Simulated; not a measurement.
Guessed and relaxed cells of SnGeO2

The cell of SnGeO2 is invented: random cell by space group and Wyckoff sites (P6/mmm, No. 191). Lengths were set from tabulated atomic sizes, so they are only a guess.

start.cif

```cif
data_structure
_symmetry_space_group_name_H-M 'P6/mmm'
_symmetry_Int_Tables_number 191
_cell_length_a 4.3232
_cell_length_b 4.3232
_cell_length_c 4.7602
_cell_angle_alpha 90.000
_cell_angle_beta 90.000
_cell_angle_gamma 120.000
_cell_volume 77.05
loop_
_atom_site_label
_atom_site_type_symbol
_atom_site_symmetry_multiplicity
_atom_site_Wyckoff_symbol
_atom_site_fract_x
_atom_site_fract_y
_atom_site_fract_z
_atom_site_occupancy
Sn1 Sn 1 a 0.00000 0.00000 0.00000 1
Ge1 Ge 1 b 0.00000 0.00000 0.50000 1
O1 O 2 c 0.33333 0.66667 0.00000 1
```

These are results of an electronic-structure code, DFT PBE, scalar-relativistic, plane waves, PAW, not measurements. Cutoff 420 eV, Gaussian smearing, Γ-centred meshes. Cell and atoms relax first on a coarse mesh and then on a finer one. In between, the cell is made exact in the group found at 0.06 Å. In metals the finer mesh still leaves noise of several meV/atom or more. The steps can't lower the symmetry of their start. No spin polarisation.

end.cif

```cif
data_structure
_symmetry_space_group_name_H-M 'P6/mmm'
_symmetry_Int_Tables_number 191
_cell_length_a 3.8695
_cell_length_b 3.8695
_cell_length_c 5.5849
_cell_angle_alpha 90.000
_cell_angle_beta 90.000
_cell_angle_gamma 120.000
_cell_volume 72.42
loop_
_atom_site_label
_atom_site_type_symbol
_atom_site_symmetry_multiplicity
_atom_site_Wyckoff_symbol
_atom_site_fract_x
_atom_site_fract_y
_atom_site_fract_z
_atom_site_occupancy
Sn1 Sn 1 a 0.00000 0.00000 0.00000 1
Ge1 Ge 1 b 0.00000 0.00000 0.50000 1
O1 O 2 c 0.33333 0.66667 0.00000 1
```

The symmetry stays P6/mmm (No. 191). The volume per atom shrinks by 6.0 %, from 19.3 to 18.1 Å³. The shortest distance goes from 2.38 Å (Sn–Ge) to 2.23 Å (Sn–O and O–O). The ratio c/a of the conventional cell changes by a factor of 1.31. The energy falls by about 0.40 eV/atom (the start's value is from the coarse mesh).

```yaml
Volume_per_atom: 18.11 Å³
Density: 5.12 g/cm³
Energy_over_the_elements: +0.19 eV/atom
Gap_on_the_12×12×8_mesh_of_the_4-atom_cell: 0 eV (a metal)
```

Energies over the elements count from the elements' standard structures at the same level (O₂ as a molecule), with no fitted energy shifts. The references include grey tin. It can't be a ground state, since the elements alone are lower.

The last run used Gaussian smearing of 0.10 eV. A structure relaxed within its symmetry needn't be a true minimum. In all, the 3 runs took 57 s on 1 thread of Intel(R) Xeon(R) Processor @ 2.70GHz, on a shared host. Another cell of SnGeO2 relaxed alike, in P4mm, lies 1.20 eV/atom lower, so this cell isn't the stable form at this level.
